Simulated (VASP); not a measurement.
# GaN: G0W0 on PBE, by volume over the given one and cell

GaN, F-43m (no. 216), 2 atoms in the cell. PBE, GW; PAW potentials Ga_d_GW, N_GW (PBE set).

| Volume over the given one | Cell | Quasiparticle gap on the mesh (eV) | Gap of the starting point on the mesh (eV) | Quasiparticle gap at the zone centre (eV) | Starting gap at the zone centre (eV) | Correction of the gap between the band edges on the mesh (eV) | Time (s) |
|---|---|---|---|---|---|---|---|
| 0.94 | scale = 0.94 | 3.31 | 2.11 | 3.31 | 2.11 | 1.20 | 43 |
| 0.97 | scale = 0.97 | 3.04 | 1.91 | 3.04 | 1.91 | 1.14 | 44 |
| 1 | as given | 2.78 | 1.71 | 2.78 | 1.71 | 1.07 | 57 |
| 1.03 | scale = 1.03 | 2.52 | 1.52 | 2.52 | 1.52 | 1.00 | 50 |

Limits: the gaps are those between levels on the mesh, so a band edge that lies off it isn't seen.

## Input of the first row

INCAR.step1:
```
SYSTEM = GaN
  PREC = Accurate
  ENCUT = 500
  ISMEAR = 0
  SIGMA = 0.05
  LASPH = .TRUE.
  LREAL = .FALSE.
  GGA = PE
  ALGO = Normal
  EDIFF = 1E-8
  NELM = 150
  LWAVE = .TRUE.
  LCHARG = .FALSE.
  KPAR = 4
```

INCAR.step2, as INCAR.step1 but for:
```
- ALGO = Normal
- NELM = 150
+ ALGO = Exact
+ NELM = 1
+ ISTART = 1
+ NBANDS = 144
+ LOPTICS = .TRUE.
```

INCAR.step3:
```
SYSTEM = GaN
  PREC = Accurate
  ENCUT = 500
  ISMEAR = 0
  SIGMA = 0.05
  LASPH = .TRUE.
  LREAL = .FALSE.
  GGA = PE
  ALGO = EVGW0
  NBANDS = 144
  NBANDSGW = 13
  ENCUTGW = 200
  NOMEGA = 96
  PRECFOCK = Fast
  ISTART = 1
  LWAVE = .FALSE.
  LCHARG = .FALSE.
  NELMGW = 1
  OMEGAMAX = 30
  KPAR = 4
```

KPOINTS:
```
k-points
0
Gamma
  4 4 4
```

POSCAR:
```
GaN
1.0
    0.0000000000      2.2074978911      2.2074978911
    2.2074978911      0.0000000000      2.2074978911
    2.2074978911      2.2074978911      0.0000000000
Ga N
1 1
Direct
    0.0000000000      0.0000000000      0.0000000000
    0.2500000000      0.2500000000      0.2500000000
```

Commands (each step's output is kept before the next begins):
```
cat potpaw_PBE.64/Ga_d_GW/POTCAR potpaw_PBE.64/N_GW/POTCAR > POTCAR
cp INCAR.step1 INCAR
mpirun -np 4 vasp_std > vasp.out
cp INCAR.step2 INCAR
mpirun -np 4 vasp_std > vasp.out
cp INCAR.step3 INCAR
mpirun -np 4 vasp_std > vasp.out
```

VASP 6.6.1 took 43 s on 4 cores (Intel Xeon Platinum 8375C @ 2.90GHz (Ice Lake)), a shared host.
